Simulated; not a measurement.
Structure: an ordered 8-atom cell of MgZn3Te4 on the rocksalt lattice (I4/mmm), at its r2SCAN minimum. The symmetry is I4/mmm (No. 139, tetragonal); conventional cell a = 5.786 Å, c = 11.612 Å, 24.30 Å³ an atom. Around Mg lie 6 Te at 2.89–2.99 Å; around Te lie 5 Zn at 2.82–2.89 Å and 1 Mg at 2.99 Å; around Zn lie 6 Te at 2.89–2.90 Å; around Te lie 2 Mg at 2.89 Å and 4 Zn at 2.89–2.90 Å; around Zn lie 6 Te at 2.82–2.89 Å.

```xyz
8
Lattice="-2.8932 2.8932 5.8060 2.8932 -2.8932 5.8060 2.8932 2.8932 -5.8060" Properties=species:S:1:pos:R:3 pbc="T T T"
Mg    0.0000    0.0000    0.0000
Te    0.0000    0.0000    8.6257
Zn    2.8932    0.0000    2.9030
Te    2.8932    0.0000    0.0000
Zn    0.0000    0.0000    5.8060
Te    0.0000    0.0000    2.9863
Zn    0.0000    2.8932    2.9030
Te    0.0000    2.8932    0.0000
```

The questions ask for values computed with an electronic-structure code on this geometry. No magnetic order. The prototype was imposed, so other structures may be more stable.

Problem. Is there a gap with r2SCAN, and of what kind?

Solution. r2SCAN gives no gap: the lowest nominally empty band dips 1.48 eV below the top of the last filled one (its bottom at M, the top at Γ–X (0.67 of the way from Γ)), so the cell is a metal or semimetal at this level.

Problem. How does the gap change from r2SCAN to PBE (6×6×6)?

Solution. PBE gives no gap: the lowest nominally empty band dips 1.45 eV below the top of the last filled one (its bottom at M, the top at Γ–X (0.67 of the way from Γ)), so the cell is a metal or semimetal at this level.

Problem. Estimate the gap with PBE+SOC on 6×6×6.

Solution. PBE+SOC gives no gap: the lowest nominally empty band dips 1.30 eV below the top of the last filled one (its bottom at M, the top at X), so the cell is a metal or semimetal at this level. Spin-orbit coupling itself accounts for +0.145 eV.

Problem. What do these levels agree on?

Solution. No level opens a gap, but no hybrid is among them, and semilocal functionals can close a real gap.

Only the levels marked +SOC include spin-orbit coupling.

Where an edge lies off the special points, it is a point of the mesh or the k point where a search put PBE's edge or least direct gap, reused for the other functionals, whose own edges may lie a little apart.

Run times: 5 timed runs behind this (inputs of 8 atoms) needed 17 to 70 s of wall time each (median 24 s), on 2 threads of AMD EPYC 7R13 (Zen 3), plus one NVIDIA H100 GPU for one of the runs. Among them: PBE band structure, 17 s on 2 threads; r2SCAN single point, 24 s on 2 threads; PBE relaxation, 35 s on 2 threads; r2SCAN relaxation, 70 s on 2 threads. Launch command of the longest: `dft run input.yaml --threads 2 --pin off --max-ram 29491MiB --backend cpu --events-out ev --progress --plain --runs-dir out`. The times give a sense of scale, and aren't a controlled comparison. The hosts were shared, so the times are rough. The program was a development build.
